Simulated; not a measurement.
Start of a relaxation of Zr₃AlN₃:

```xyz
7
Lattice="3.2000 0.0000 0.0000 -1.6000 2.7713 0.0000 0.0000 0.0000 10.4000" Properties=species:S:1:pos:R:3 pbc="T T T"
Zr    0.0000    1.8475    7.8000
Zr    1.6000    0.9238    5.2000
Zr    0.0000    1.8475    2.6000
Al    0.0000    0.0000    0.0000
N     1.6000    0.9238    9.1520
N     0.0000    0.0000    6.5000
N     0.0000    0.0000    3.9000
```

All numbers below come from an electronic-structure code, DFT PBE, scalar-relativistic, plane waves, PAW. Cutoff 420 eV, Gaussian smearing, Γ-centred meshes. Cell and atoms relax first on a coarse mesh, the cell is then made exact in the group found at 0.06 to 0.08 Å, and last on a converged mesh; the steps can't lower the symmetry of their start. No spin polarisation.

A guess keeps its type if space group and coordination stay and the shape of the cell changes little (axis ratios within about 15 %, angles within 6°); the volume may change.

Question: Does this structure survive the relaxation?

Answer: It keeps its type. The symmetry stays P3m1 (No. 156). The volume per atom shrinks by 1.0 %, from 13.2 to 13.0 Å³. The shortest distance goes from 2.23 Å (Al–N) to 2.14 Å (Al–N). The ratio c/a of the conventional cell changes by a factor of 1.01. Counting neighbours within 15 % of an atom's shortest distance, the start has Al 3, N 6, Zr 3/6 and the end Al 3, N 6, Zr 3/6.

The last run used a 12×12×4 mesh (in the run's order of axes) for its 7-atom cell and Gaussian smearing of 0.10 eV. A later test with randomly moved atoms came back to the same energy, though modes that don't fit the test's cell weren't probed. Another cell of the same search, in P4/mmm, lies 96 meV/atom lower, so this cell isn't the stable form at this level.

In counts of neighbours, a slash parts the counts of unlike sites.

Wall-clock times with 7 atoms in the input, where recorded: PBE single point, 20 s; PBE cell relaxation (3 runs), 14 s to 2.3 min each. They ran on one thread of Arm Neoverse V2. Launch command: `dft run input.yaml --threads 1 --pin off --max-ram 2560MiB --backend cpu --events-out ev --progress --plain --runs-dir out`. The times give a sense of scale, and aren't a controlled comparison. The hosts were shared with other jobs. The program was a development build.
